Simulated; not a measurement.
**Strain and the gap of ZrOSe (Janus 2H monolayer)**

ZrOSe (Janus 2H monolayer), relaxed with r2SCAN in a PAW code. In-plane lattice: a = 3.392 Å, b = 3.392 Å, γ = 120.0°; thickness between the outer nuclei 2.79 Å. Zr has 3 O at 2.16 Å and 3 Se at 2.71 Å; O has 3 Zr at 2.16 Å and 1 Se at 2.79 Å; Se has 3 Zr at 2.71 Å and 1 O at 2.79 Å.

The axes x, y and z are those of this cell:
```
Zr O Se
1.0
     3.39198    0.00000    0.00000
    -1.69599    2.93754    0.00000
     0.00000    0.00000   30.51401
Zr O Se
1 1 1
Direct
  0.33333 0.66667 0.30529
  0.66667 0.33333 0.33545
  0.66667 0.33333 0.24410
```
The sheet repeats along a and b alone.

Unstrained: PBE gives an indirect gap of 0.579 eV, from Γ to K; the least direct gap is 1.311 eV at Γ–M (0.80 of the way from Γ). r2SCAN gives an indirect gap of 0.812 eV, from Γ to K; the least direct gap is 1.621 eV at Γ–M (0.80 of the way from Γ). The HSE06 gap is indirect, 1.286 eV (Γ to K), below the direct gap of 2.094 eV at Γ–M (0.80 of the way from Γ). Meshes: PBE 12×12×1, r2SCAN 12×12×1, HSE06 6×6×1. Strains are changes of length per length, and xy shears are angles. After each strain the atoms were relaxed again with r2SCAN in this cell and within any symmetry left, so distortions that break it or need a larger cell weren't tested; points keep the names that they have in the unstrained zone. These are computed values for a spin-unpolarised cell that may be hypothetical; none is a measurement.

Changes of the least gap in eV (an overlap counts as a negative gap):
```
                                     strain  area change (%)  space group     PBE  r2SCAN   HSE06  energy rise, r2SCAN (meV/atom)
                    uniaxial +0.5 % along x             +0.5            –  -0.004  -0.004       –                             0.3
                    uniaxial -2.5 % along y             -2.5            –  -0.201  -0.211       –                             8.4
                    in-plane biaxial -2.5 %             -4.9            –  -0.174  -0.182  -0.238                            24.2
xy shear, engineering strain (angle) -5.0 %             -0.1            –  -0.208  -0.219       –                             9.9
```

Uniaxial +0.5 % along x, other directions held. r2SCAN: the gap goes from 0.812 to 0.808 eV (-0.004 eV). Stress change with r2SCAN, compression positive: xx -0.63, yy -0.25 N/m.

Uniaxial -2.5 % along y, other directions held. r2SCAN: the gap goes from 0.812 to 0.601 eV (-0.211 eV); the edges go from Γ → K to Γ → (0.349, 0.323, 0). Stress change with r2SCAN, compression positive: xx +1.42, yy +3.29 N/m.

In-plane biaxial -2.5 %. HSE06: the gap goes from 1.286 to 1.048 eV (-0.238 eV); the edges go from Γ → K to Γ → Γ–M (0.80). Stress change with r2SCAN, compression positive: xx +4.90, yy +4.90 N/m.

Xy shear, engineering strain (angle) -5.0 %. r2SCAN: the gap goes from 0.812 to 0.593 eV (-0.219 eV); the edges go from Γ → K to Γ → (1/3, 0.354, 0). Stress change with r2SCAN, compression positive: xx -0.12, yy +0.25, xy +1.89 N/m.

Spin-orbit coupling is left out.

Where an edge lies off the special points, it is a point of the mesh or the k point where a search put PBE's edge or least direct gap, reused for the other functionals, whose own edges may lie a little apart.

Coordinates of k points refer to the reciprocal vectors of the primitive cell of the runs.

The meshes of the hybrids are coarse, so their gaps aren't converged to the digits shown.

For some runs the program warns that the potential is rough where the density is thin, which bears on empty states near the vacuum.

Wall-clock times with 3 atoms in the input: PBE single point (5 runs), 11 to 39 s each; r2SCAN single point (5 runs), 22 to 80 s each; HSE06 single point (2 runs), 4.7 to 4.9 min each. They ran on 4 threads of Intel Xeon at 2.5 GHz (Skylake/Cascade Lake). Launch command: `dft run input.yaml --threads 4 --pin off --max-ram 5529MiB --backend cpu --events-out ev --progress --plain --runs-dir out`. This isn't a like-for-like benchmark. The hosts were shared, and the program was a development build.
